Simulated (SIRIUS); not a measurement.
PtS:

```
Pt S
1.0
     0.00000    2.66755    2.66755
     2.66755    0.00000    2.66755
     2.66755    2.66755    0.00000
Pt S
1 1
Direct
  0.50000 0.50000 0.50000
  0.00000 0.00000 0.00000
```

The cell comes from a database or a generator and needn't be the stable form of this composition.

Base run:

* Program: SIRIUS 7.10.0
* Functional: PBE
* Potentials or basis: SG15 1.2 PBE (norm-conserving)
* Cutoff: 1152 eV
* Density cutoff: 4606 eV
* k mesh: 9 × 9 × 9
* Occupations: fermi-dirac, width 0.05 eV
* Spin: no spin polarisation

Its results: band gap on the k mesh none (metal or under the smearing width); pressure -15.8 GPa.

Task: The run is repeated on the same cell with these changes: potentials or basis from SG15 1.2 PBE (norm-conserving) to PseudoDojo 0.4.1 PBE standard (scalar relativistic). What comes out?

Result: Band gap on the k mesh none (metal or under the smearing width); pressure -16.3 GPa.

Not every run made on this cell is shown here.

Run times: of two timed runs behind this (PBE single point; inputs of 2 atoms), the shorter took 68 s of wall time and the longer 77 s, on one thread of Arm Neoverse V1. The hosts were shared with other jobs, which can slow a run.
